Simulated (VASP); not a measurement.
Wanted: the native input for a VASP 6.6.1 run.

- Task: density of states
- Functional: PBEsol
- Potentials or basis: VASP PAW PBE potentials, release 64 (La, Br)
- Cutoff: 520 eV
- k mesh: 8 × 8 × 8
- Occupations: gaussian, width 0.05 eV
- Spin: no spin polarisation
- Dipole correction: no
- k mesh for the DOS: 12 × 12 × 12
- Occupations for the DOS: tetrahedron
- Further INCAR settings: ALGO = Normal; EDIFF = 1e-07

Crystal: LaBr3.

```
CELL_PARAMETERS angstrom
0.00000 3.71411 3.71411
3.71411 0.00000 3.71411
3.71411 3.71411 0.00000
ATOMIC_POSITIONS crystal
La 0.00000 0.00000 0.00000
Br 0.50000 0.50000 0.50000
Br 0.25000 0.25000 0.25000
Br 0.75000 0.75000 0.75000
```

The cell comes from a database or a generator and needn't be the stable form of this composition.

These files were run (other wordings do the same):

POSCAR

```
LaBr3
1.0
    0.0000000000      3.7141113296      3.7141113296
    3.7141113296      0.0000000000      3.7141113296
    3.7141113296      3.7141113296      0.0000000000
La Br
1 3
Direct
    0.0000000000      0.0000000000      0.0000000000
    0.5000000000      0.5000000000      0.5000000000
    0.2500000000      0.2500000000      0.2500000000
    0.7500000000      0.7500000000      0.7500000000
```

INCAR.step1

```
SYSTEM = LaBr3
PREC = Accurate ; ENCUT = 520
EDIFF = 1E-7 ; ISMEAR = 0
SIGMA = 0.05 ; LREAL = .FALSE.
LASPH = .TRUE. ; NELM = 60
ALGO = Normal ; ISIF = 2
LWAVE = .FALSE. ; LCHARG = .TRUE.
LMAXMIX = 6 ; GGA = PS
NBANDS = 24
```

KPOINTS.step1

```
Automatic mesh
0
G
  8 8 8
  0 0 0
```

INCAR.step2

```
SYSTEM = LaBr3
PREC = Accurate ; ENCUT = 520
EDIFF = 1E-7 ; ISMEAR = -5
SIGMA = 0.05 ; LREAL = .FALSE.
LASPH = .TRUE. ; NELM = 60
ALGO = Normal ; ISIF = 2
LWAVE = .FALSE. ; LCHARG = .FALSE.
LMAXMIX = 6 ; GGA = PS
LORBIT = 11 ; NEDOS = 2001
ICHARG = 11
```

KPOINTS.step2

```
Automatic mesh
0
G
  12 12 12
  0 0 0
```

Potentials or basis: VASP PAW PBE potentials, release 64 (La, Br).

Run with:

```console
$ cat potpaw_PBE.64/La/POTCAR potpaw_PBE.64/Br/POTCAR > POTCAR
$ cp INCAR.step1 INCAR
$ cp KPOINTS.step1 KPOINTS
$ mpirun -np 1 vasp_std > vasp.out
$ cp INCAR.step2 INCAR
$ cp KPOINTS.step2 KPOINTS
$ mpirun -np 1 vasp_std > vasp.out
```

It gave:

* Valence electrons inside the program's atomic spheres: La 8.27; Br 4.86, 4.87

Run time: 3 min on 1 thread of Intel(R) Xeon(R) Platinum 8488C (Sapphire Rapids) (shared host), peak memory 0.34 GiB.
